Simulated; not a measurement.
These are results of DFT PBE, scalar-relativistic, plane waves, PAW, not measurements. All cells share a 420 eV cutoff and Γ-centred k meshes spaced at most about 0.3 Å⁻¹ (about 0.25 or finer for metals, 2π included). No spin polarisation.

These are static total energies at zero pressure.

Two relaxed structures of LiPb2:

A. Space group Immm (No. 71), orthorhombic, a = 3.627 Å, b = 5.512 Å, c = 8.342 Å. Li is surrounded by 8 Pb at 3.16–3.18 Å and 2 Li at 3.63 Å; around Pb lie 4 Li at 3.16–3.18 Å, 1 Pb at 3.17 Å and 6 Pb at 3.45–3.63 Å.

B. Space group P6/mmm (No. 191), hexagonal, a = 3.427 Å, c = 8.894 Å. Around Li lie 2 Pb at 2.85 Å and 6 Li at 3.43 Å; Pb is surrounded by 1 Li at 2.85 Å, 1 Pb at 3.19 Å and 6 Pb at 3.43 Å.

Task: Which would you expect to be lower, and how large is the difference?

Result: A is lower, by 207 meV/atom. A has space group Immm (No. 71), 27.8 Å³/atom and no gap on its mesh; B has space group P6/mmm (No. 191), 30.2 Å³/atom and no gap. Counting all near atoms (those within 1.25 times the shortest distance at each site; a plus sign parts nearer from farther groups), A has Li 8+2, Pb 11 and B has Li 2+6, Pb 1+7. The denser one is the lower, and pressure would at first widen the difference. Both come from invented guesses.

These runs have no spin–orbit coupling, which can matter for Pb. Cells relaxed within their symmetry can be saddle points.
